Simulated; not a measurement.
RbP3: competing structures

All numbers below come from an electronic-structure code, DFT PBE, scalar-relativistic, plane waves, PAW. All cells share a 420 eV cutoff and Γ-centred k meshes spaced at most about 0.3 Å⁻¹ (about 0.25 or finer for metals, 2π included). No spin polarisation.

Energies over the elements count from the elements' standard structures at the same level, with no fitted energy shifts. The references include black phosphorus.

All energies are static (0 K, no zero-point motion). The comparison covers the computed candidates alone. Kohn–Sham gaps at this level usually fall short of measured ones. The reference form of P is held partly by dispersion forces, which this level lacks.

Invented guesses were relaxed alike, and ends that match in structure were merged. ΔE counts from the first row. Coordination counts P atoms around Rb (those within 1.25 times the shortest such distance or 1.15 times the sum of covalent radii; a plus sign parts nearer from farther groups). The ends were matched against large subsets of the Crystallography Open Database and the Materials Project, so a missing match doesn't prove that a structure is unreported.

```tsv
#	reached from	type and space group	atoms	Å³/atom	coordination	ΔE (meV/atom)	gap on mesh (eV)	in databases
1	GeP3 type (R-3m)	R-3m (No. 166)	8	38.1	Rb 6+6	0	0.93	no match
2	anti-Na3As type (P6_3/mmc)	anti-Na3As, P6_3/mmc (No. 194)	8	32.9	Rb 9+2	900	0.00	no match
3	NdPt3 type (Pm-3m)	Cu3Au (L1_2), Pm-3m (No. 221)	4	20.7	Rb 12	948	0.00	no match
4	Zr3Hg type (Pm-3n)	A15, Pm-3n (No. 223)	8	21.8	Rb 12	1145	0.00	no match
5	anti-Li3N type (P6/mmm)	anti-Li3N, P6/mmm (No. 191)	4	34.7	Rb 8	1950	0.00	no match
```

The lowest: Space group R-3m (No. 166), trigonal, a = 8.266 Å, c = 15.451 Å. Rb has 6 P at 3.61–3.64 Å and 6 P at 4.23 Å; around P lie 2 P at 2.18 Å, 2 P at 2.97 Å and 2 Rb at 3.61–3.64 Å. Its energy over the elements is −0.096 eV/atom. Whether it is stable depends on the other phases of the system, which aren't compared here. An observed structure of this formula, if there is one, may be missing.

```cif
data_structure
_symmetry_space_group_name_H-M 'R-3m:H'
_symmetry_Int_Tables_number 166
_cell_length_a 8.2661
_cell_length_b 8.2661
_cell_length_c 15.4513
_cell_angle_alpha 90.000
_cell_angle_beta 90.000
_cell_angle_gamma 120.000
_cell_volume 914.31
loop_
_atom_site_label
_atom_site_type_symbol
_atom_site_symmetry_multiplicity
_atom_site_Wyckoff_symbol
_atom_site_fract_x
_atom_site_fract_y
_atom_site_fract_z
_atom_site_occupancy
Rb1 Rb 6 c 0.33333 0.66667 0.91631 1
P1 P 18 h 0.54685 0.45315 0.28957 1
```

The second: Space group P6_3/mmc (No. 194), hexagonal, a = 5.620 Å, c = 9.609 Å. Rb has 9 P at 3.24–3.39 Å and 2 P at 3.81 Å; P on a site of symmetry -6m2 has 3 Rb at 3.24 Å and 6 P at 3.39 Å; P on a site of symmetry 3m is surrounded by 1 P at 1.99 Å, 3 P at 3.39 Å, 3 Rb at 3.39 Å and 1 Rb at 3.81 Å. Counting P atoms around Rb, the first has Rb 6+6 and the second has Rb 9+2. The first holds P–P units of three or more atoms (shortest 2.18 Å); the second holds P–P pairs (shortest 1.99 Å). Cells relaxed within their symmetry can be saddle points.

```
Rb P
1.0
     5.62043    0.00000    0.00000
    -2.81022    4.86744    0.00000
     0.00000    0.00000    9.60907
Rb P
2 6
Direct
  0.33333 0.66667 0.25000
  0.66667 0.33333 0.75000
  0.00000 0.00000 0.25000
  0.00000 0.00000 0.75000
  0.33333 0.66667 0.64637
  0.66667 0.33333 0.14637
  0.33333 0.66667 0.85363
  0.66667 0.33333 0.35363
```

Some structure types and database cells were kept out of the candidates from the start, so a known form may be missing.
